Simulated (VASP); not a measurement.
**OsO2 in VASP: the effect of target pressure**

Crystal: OsO2.

```
Os O
1.0
     1.49131    0.86101    4.50879
    -1.49131    0.86101    4.50879
     0.00000   -1.72202    4.50879
Os O
1 2
Direct
  0.00000 0.00000 0.00000
  0.25200 0.25200 0.25200
  0.74800 0.74800 0.74800
```

The cell was built by a generator and needn't be a form met in nature.

Alike in all runs:

| Property | Result |
| --- | --- |
| Program | VASP 6.6.1 |
| Task | relaxation of cell and atoms |
| Functional | PBE |
| Potentials or basis | VASP PAW PBE potentials, release 64 (Os, O) |
| Cutoff | 600 eV |
| k mesh | 10 × 10 × 10 |
| Occupations | fermi-dirac, width 0.05 eV |
| Spin | no spin polarisation |

Each run relaxes the cell or the atoms first.

```tsv
target pressure	target pressure	relaxed volume (Å³/atom)
0 GPa	-	?
2 GPa	2 GPa	9.60
5 GPa	5 GPa	11.04
10 GPa	10 GPa	10.53
20 GPa	20 GPa	9.90
30 GPa	30 GPa	9.50
```

**Question.** What does the run with target pressure 0 GPa give?

**Answer.** Relaxed volume 14.04 Å³/atom.

Worked out: The relaxed volume follows no smooth curve through the other rows.

Caveats: the cell is relaxed towards a set pressure, so the enthalpy falls and the energy may rise (some runs); the volume moved by over 15 % at a fixed basis, so the end points are rough (some runs).

Run times: 6 timed runs behind this (PBE cell relaxation; inputs of 3 atoms) took 10 to 29 min of wall time each (median 20 min), on one MPI rank of Intel Xeon 6975P-C (Granite Rapids). Launch command: `mpirun -np 1 vasp_std > vasp.out`. The hosts were shared, so the times are rough.
